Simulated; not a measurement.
# How well defined is a computed U? ThSb$_{2}$ by linear response

```
Th Sb
1.0
     4.38937    0.00000    0.00000
     0.00000    4.38937    0.00000
     0.00000    0.00000    9.02061
Th Sb
2 4
Direct
  0.50000 0.00000 0.27748
  0.00000 0.50000 0.72252
  0.50000 0.00000 0.63663
  0.00000 0.50000 0.36337
  0.00000 0.00000 0.00000
  0.50000 0.50000 0.00000
```

Plane waves and PAW, scalar-relativistic (no spin–orbit coupling), 6×6×4 k-mesh, space group P4/nmm; spin: none. U acts on the Th 5f shell and is computed by perturbation theory on the q mesh given, once or until it repeats.

Problem. What U results, and how much does the protocol matter?

Solution. 
```
functional             mode  start  q mesh                          projectors  cutoff (eV)       U (eV)  occupation in the last response cycle                    gap with U
       PBE         one shot  U = 0   2×2×1  all electron orthogonalised atomic          420  Th 5f: 2.16                                   0.59  zero (metallic on this mesh)
       PBE  self-consistent  U = 0   2×2×1  all electron orthogonalised atomic          420  Th 5f: 1.92                                   0.43  zero (metallic on this mesh)
       PBE         one shot  U = 0   1×1×1  all electron orthogonalised atomic          420  Th 5f: 2.03                                   0.59  zero (metallic on this mesh)
    PBEsol  self-consistent  U = 0   2×2×1  all electron orthogonalised atomic          420  Th 5f: 1.92                                   0.43  zero (metallic on this mesh)
       PBE         one shot  U = 0   2×2×1                 all electron atomic          420  Th 5f: 1.47                                   0.91  zero (metallic on this mesh)
```

U is the difference of the inverse responses of the shell's occupation to a shift of its level, χ0⁻¹ − χ⁻¹. For the run that gives 1.47 eV: 1/(-0.4805) − 1/(-0.2813) = -2.08 + 3.55 = 1.47 eV. χ0 is the response at fixed potentials; the self-consistent χ is smaller in size, because the electrons' repulsion opposes the change. With all else alike, changing the q mesh from 2×2×1 to 1×1×1 moves U by -0.13 eV; changing the projectors from all electron orthogonalised atomic to all electron atomic moves U by -0.69 eV; changing the functional from PBE to PBEsol leaves U the same to 0.01 eV; changing the mode from one shot to self-consistent moves U by -0.24 eV. The values for Th 5f spread over 0.7 eV, so a U holds for its own projectors and protocol alone.

Caveats: U still moves with the q mesh, and no finer one shows it settled; filled bands differ between k-points; the cell was built from a structure type's sites at the measured volume.

Timing: 5 timed runs behind this (inputs of 6 atoms) took 21 s to 2.3 min of wall time each (median 36 s), on 8 threads of Arm Neoverse V2. Launch command: `dft run input.yaml --threads 8 --pin off --max-ram 12288MiB --backend cpu --events-out ev --progress --plain --runs-dir out`. The hosts were shared, and the program was a development build.
